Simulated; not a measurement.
Relaxed sheet of TaO₂ (a trial structure of the 1H type), cell area A = 7.620 Å²:

```xyz
3
Lattice="2.9663 0.0000 0.0000 -1.4831 2.5689 0.0000 0.0000 0.0000 32.0000" Properties=species:S:1:pos:R:3 pbc="T T F"
Ta    0.0000    0.0000   16.0000
O     0.0000    1.7126   17.1831
O     0.0000    1.7126   14.8169
```

All numbers below come from DFT PBE+D3(BJ), scalar-relativistic, plane waves, PAW. Settings: cutoff 420 eV, Γ-centred mesh 18×18×1 on the computed 3-atom cell, Gaussian smearing of 0.10 eV; no spin polarisation. No periodic images along c.

Under biaxial strain, atoms relaxed, stress positive in compression; ΔE is the free energy at this smearing, of which the stress is the derivative:

| strain (%) | σxx (N/m) | σyy (N/m) | ΔE (meV/cell) | thickness (Å) |
| --- | --- | --- | --- | --- |
| -2 | 6.220 | 6.220 | 57.24 | 2.401 |
| +2 | -5.517 | -5.517 | 54.20 | 2.339 |

Problem. Which in-plane elastic constants follow from the stresses?

Solution. With εxx = εyy = ε the tension along x is (C11 + C12)ε. The central difference gives C11 + C12 = (6.220 − (-5.517))/0.04 = 293.4 N/m and C22 + C12 = 293.4 N/m. The layer modulus for a change of area, (C11 + C22 + 2C12)/4, is 146.7 N/m.

Problem. Do the energies agree?

Solution. The second difference [ΔE(−ε) + ΔE(+ε)]/(A·ε²) = (57.24 + 54.20) meV/(7.620 Å² × 0.0004) × 16.02 N/m per eV/Å² = 585.7 N/m should equal C11 + C22 + 2C12 = 586.9 N/m; they differ by 0.2 %, so the two routes agree. The stress in compression and in tension differ in size because of the third-order constants.

Problem. The unstrained thickness between the outer atoms is 2.366 Å. How does it respond?

Solution. d ln t/dε = (2.339 − 2.401)/(2.366 × 0.04) = -0.66: the sheet thins as it is stretched, as its bonds turn towards the plane.

Spin polarisation was left out, and a magnetic state may lie lower.

The sheet strongly resists a change of area, with a layer modulus of 146.7 N/m, as expected for a dense network of short, polar Ta–O bonds with marked Ta 5d–O 2p covalency. The thickness response shows how the strain is taken up. If the bonds kept their length and only rotated, the given geometry would require much stronger thinning than the computed -0.66. The Ta–O bonds must therefore stretch as well as tilt, and the stiffness probably reflects both bond stretching and the bending of O–Ta–O and Ta–O–Ta angles. The larger stress in compression fits the usual anharmonicity of such bonds, whose repulsion rises faster on shortening than their attraction does on lengthening. The equality of σxx and σyy follows from the threefold symmetry of the sheet and is no independent test of the elasticity. Because equal biaxial strain yields only the sum C11 + C12, the data fix neither Young's modulus nor Poisson's ratio, and they leave the resistance to in-plane shear open.

Wall time of the runs with 3 atoms in the input, where recorded: PBE+D3(BJ) cell relaxation, 25 s on one thread of Intel Xeon Platinum 8559C (Emerald Rapids); PBE+D3(BJ) relaxation (5 runs), 57 to 81 s each on one thread of Arm Neoverse V2. Launch command: `dft run input.yaml --threads 1 --pin off --max-ram 2560MiB --backend cpu --events-out ev --progress --plain --runs-dir out`. Each time covers all that its run computed. The hosts were shared, so the times are rough. The program was a development build.
